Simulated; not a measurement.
# MgS (honeycomb monolayer): the band gap by level of theory

All numbers come from a plane-wave code. (Calculated; spin-unpolarised; the phase may be known or hypothetical.)

A free-standing honeycomb monolayer of MgS, relaxed with r2SCAN. In-plane lattice: a = 4.077 Å, b = 4.077 Å, γ = 120.0°; thickness between the outer nuclei 0.00 Å. Around Mg lie 3 S at 2.35 Å; around S lie 3 Mg at 2.35 Å.

```yaml
crystal:
  lattice:
    - [4.07691, 0.00000, 0.00000]
    - [-2.03845, 3.53071, 0.00000]
    - [0.00000, 0.00000, 24.60000]
  atoms:
    - { symbol: Mg, position: [0.33333, 0.66667, 0.33334] }
    - { symbol: S, position: [0.66667, 0.33333, 0.33333] }
```
Periodic in the plane only; c spans the vacuum.

Relaxed lattice by functional, symmetry kept:
```
functional   k mesh  a (Å)  thickness (Å)
       PBE  12×12×1  4.099           0.00
    r2SCAN    6×6×1  4.077           0.00
    PBEsol    6×6×1  4.075           0.00
       LDA    6×6×1  4.034           0.00
```

Band edges at fixed r2SCAN geometry:

| level | k mesh | gap (eV) | kind | edges | least direct gap (eV) |
| --- | --- | --- | --- | --- | --- |
| LDA | 12×12×1 | 3.23 | indirect | K → Γ | 3.72 |
| PBE | 12×12×1 | 3.43 | indirect | K → Γ | 3.91 |
| r2SCAN | 12×12×1 | 4.11 | indirect | K → Γ | 4.59 |
| HSE06 | 6×6×1 | 4.48 | indirect | K → Γ | 4.95 |
| PBE0 | 6×6×1 | 5.21 | indirect | K → Γ | 5.66 |
| r2SCAN0 | 6×6×1 | 5.59 | indirect | K → Γ | 6.04 |

PBE: smearing of 0.02 eV; the others have fixed occupations.
Wave cutoffs: 420 eV, 500 eV (r2SCAN, r2SCAN0). Set aside, since their points miss a band edge that the other levels read or their mesh is too coarse: Hartree-Fock.

HSE06 gives an indirect gap of 4.48 eV, from K to Γ; the least direct gap is 4.95 eV at Γ.

r2SCAN covers 65 % of the step from PBE to HSE06. Among these functionals the gap stays indirect.

The meshes of the hybrids are coarse, so their gaps aren't converged to the digits shown.

Run times: 10 timed runs behind this (inputs of 2 atoms) took 3.3 to 38 s of wall time each (median 20 s), on 2 threads of AMD EPYC 7R13 (Zen 3), plus one NVIDIA H100 GPU for 7 of the runs. For example: LDA single point, 3.3 s on 2 threads; LDA relaxation, 19 s on one NVIDIA H100 GPU, with 2 threads; PBE relaxation, 21 s on one NVIDIA H100 GPU, with 2 threads; r2SCAN0 single point, 38 s on one NVIDIA H100 GPU, with 2 threads. The times give a sense of scale, and aren't a controlled comparison. The hosts were shared, so the times are rough. The program was a development build.
